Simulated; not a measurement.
**A plane-wave run on MgZn2**

input.yaml

```yaml
crystal:
  lattice:
    - [2.47630923, 4.29852686, 0.00854663]
    - [-2.5307771, 4.3299736, 0.02223154]
    - [-0.02253309, 0.02925949, 8.17019166]
  atoms:
    - { symbol: Mg, position: [0.338003, 0.359616, 0.07778] }
    - { symbol: Mg, position: [0.64967, 0.671175, 0.562173] }
    - { symbol: Mg, position: [0.303459, 0.33832, 0.459471] }
    - { symbol: Mg, position: [0.678806, 0.658031, 0.95977] }
    - { symbol: Zn, position: [0.950069, 0.975102, 0.039247] }
    - { symbol: Zn, position: [0.988303, 0.016686, 0.504986] }
    - { symbol: Zn, position: [0.272018, 0.867747, 0.256859] }
    - { symbol: Zn, position: [0.179123, 0.158019, 0.747255] }
    - { symbol: Zn, position: [0.842069, 0.314412, 0.268412] }
    - { symbol: Zn, position: [0.663685, 0.166243, 0.772058] }
    - { symbol: Zn, position: [0.833377, 0.862766, 0.271265] }
    - { symbol: Zn, position: [0.172227, 0.670866, 0.734725] }
kpoints:
  mp_grid: { grid: [4, 4, 3], shift: [0.5, 0.5, 0.0] }
magnetization:
  spin_polarized: false
scf:
  occupations: { method: fermi_dirac }
  lower_state_search: "off"
  max_iter: 200
hamiltonian:
  pseudopotentials: { kind: paw }
  xc: r2scan
basis:
  ecutwfc: 500
  fft_grid_basis: typed
output:
  forces: true
  stress: true
  eigenvalues: true
  populations: true
  elf: true
  write_potential: true
  volumetric_format: npy
  dos:
    e_range: [-12, 8]
    de: 0.05
    projected: { site_lists: { Mg: [Mg], Zn: [Zn] } }
checkpoint:
  read: saved_state
```

The saved state is an earlier solution for the same cell, perhaps on another mesh. 

Output (shortened):

```
Pseudopotentials: kind: paw
Pseudopotential: Mg, paw, valence charge 10, recommended cutoff 500 eV (meta_gga), Mg.paw
Pseudopotential: Zn, paw, valence charge 12, recommended cutoff 500 eV (meta_gga), Zn.paw
Functional definition: r2SCAN
  exchange = r2scan_x(k0 = k0, k1 = k1, a1 = a1)
  correlation = r2scan_c
Crystal: 12 atoms, lattice volume = 176.480 Å³
Basis set: ecut = 500 eV, 4491 PW (Γ), exchange–correlation on 160×160×240 points (64 copies of the dense FFT grid, shifted against one another)
Bands: 82, of which v1, the nominal top of the filled ones, is band 68 counted from 1 (67 counted from 0)
Symmetry: 1 space group operations
Space group: P1 (ITA 1), of the structure as read, at distance tolerance 5.6e-5 Å
k-points: 24 of 48 (time reversal used)
Initial density: read from a saved state, or passed on in memory by an earlier SCF of this step, an earlier step, the calling program or the single point that the run made first
Functional: x = r2scan, c = r2scan; τ floored in thin density (d = 2e-4 eV/Å³)
Free energy (F): -34310.0673 eV
Harris-Foulkes:  -34310.0673 eV  (|F-HF|=3.61e-8)
Internal energy: -34309.9568 eV  (E = F + TS)
E sigma→0 (E₀):  -34310.0120 eV
Entropy (-TS):   -0.1106 eV (-9.214 meV/atom)
Fermi energy:    11.0537 eV
--- Forces (eV/Å), atoms counted from 1 ---
  atom   1  Mg     0.0510    -0.8327    -0.0487
  atom   2  Mg     0.1126     0.2222     0.2215
  atom   3  Mg     0.2550     0.4076    -0.6196
  atom   4  Mg    -0.2625    -0.3099    -0.4086
  atom   5  Zn    -0.1510     1.5916    -4.6125
  atom   6  Zn    -0.1280    -0.3018     1.6593
  atom   7  Zn     4.7668     3.1030     0.2339
  atom   8  Zn    -0.3907     0.1205     0.9064
  atom   9  Zn    -4.0306     2.0987    -0.3400
  atom  10  Zn    -0.1176     0.0751     0.0180
  atom  11  Zn    -0.3950    -5.6121     1.7142
  atom  12  Zn     0.2900    -0.5622     1.2761
--- Stress (GPa, compression-positive) ---
       11.1610       1.2481       0.9688
        1.2481      15.8502      -0.8537
        0.9688      -0.8537      15.5297
  P = ⅓ Tr σ = 14.1803 GPa (141.803 kbar)
--- Löwdin populations: 12 sites ---
  site symbol       q [e]
     0     Mg      9.2415
     1     Mg      9.2440
     2     Mg      9.2567
     3     Mg      9.2507
     4     Zn     11.4431
     5     Zn     11.4403
     6     Zn     11.4393
     7     Zn     11.4365
     8     Zn     11.4456
     9     Zn     11.4277
    10     Zn     11.4407
    11     Zn     11.4426
  spilling = 0.0551 (of n_electrons = 136.0000)
```

Absolute energies hang on the potentials; compare differences alone.

Origin: a known structure type with other elements, at an estimated volume, so it need not be a known compound. Caveats: the k mesh is coarse if the cell is a metal; atoms or cell far from equilibrium.

Timing: the run behind this (12 atoms in its input) took 2.4 min on one thread (processor not recorded). The program was a development build.
